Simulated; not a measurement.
Level of theory: DFT PBE, scalar-relativistic, plane waves, PAW. All cells share a 420 eV cutoff and Γ-centred k meshes spaced about 0.3 Å⁻¹ or finer (0.25 for metals, 2π included). Collinear spin where magnetic atoms keep a moment.

Temperature and zero-point effects are left out.

Compare these two cells of VMoS3, each relaxed at this level.

A. (no moments)

```yaml
crystal:
  lattice:
    - [4.12053, 0.00000, 0.00000]
    - [0.00000, 3.92991, 2.53689]
    - [0.00000, -3.92991, 2.53689]
  atoms:
    - { symbol: V, position: [0.50000, 0.52514, 0.52514] }
    - { symbol: Mo, position: [0.00000, 0.89621, 0.89621] }
    - { symbol: S, position: [0.50000, 0.08806, 0.72854] }
    - { symbol: S, position: [0.50000, 0.72854, 0.08806] }
    - { symbol: S, position: [0.00000, 0.36905, 0.36905] }
```

B. (opposed, unequal moments up to 1.5 μB)

```yaml
crystal:
  lattice:
    - [2.84343, 1.64166, 5.89537]
    - [-2.84343, 1.64166, 5.89537]
    - [0.00000, -3.28331, 5.89537]
  atoms:
    - { symbol: V, position: [0.00000, 0.00000, 0.00000] }
    - { symbol: V, position: [0.50000, 0.50000, 0.50000] }
    - { symbol: Mo, position: [0.33210, 0.33210, 0.33210] }
    - { symbol: Mo, position: [0.66790, 0.66790, 0.66790] }
    - { symbol: S, position: [0.23686, 0.59106, 0.91462] }
    - { symbol: S, position: [0.91462, 0.23686, 0.59106] }
    - { symbol: S, position: [0.59106, 0.91462, 0.23686] }
    - { symbol: S, position: [0.76314, 0.40894, 0.08538] }
    - { symbol: S, position: [0.08538, 0.76314, 0.40894] }
    - { symbol: S, position: [0.40894, 0.08538, 0.76314] }
```

Task: Which is lower in energy, and by how much?

Result: B is lower, by 0.35 eV/atom. A has space group Amm2 (No. 38), 16.4 Å³/atom and no gap on its mesh; B has space group R-3 (No. 148), 16.5 Å³/atom and no gap. Counting S atoms around Mo and V (those within 1.25 times the shortest such distance or 1.15 times the sum of covalent radii), A and B both have V 6, Mo 6. Their magnetic states differ too, which can make part of the margin. Both come from trial cells of a structure search, whose lowest cell (ilmenite type, R-3, 16.5 Å³/atom) lies 14 meV/atom below the lower of the two.

In Amm2 an odd number of electrons in the primitive cell allows no gap without spin; a larger cell or a magnetic state could open one. A magnetic state wasn't ruled out in cells without spin, among them Amm2. No Hubbard U is applied to the 3d shell of V. Another magnetic order may lie lower. Cells relaxed within their symmetry can be saddle points. Some structure types and database cells were kept out of the candidates from the start, so a known form may be missing.

Cost: 4 of the runs behind this (inputs of 5 to 10 atoms; 1 unconverged or failed) lasted 1.9 to 11 min of wall time each, on one thread of Intel Xeon Platinum 8259CL (Skylake/Cascade Lake). Launch command: `dft run input.yaml --threads 1 --pin off --max-ram 2560MiB --backend cpu --events-out ev --progress --plain --runs-dir out`. The hosts were shared, and the program was a development build.
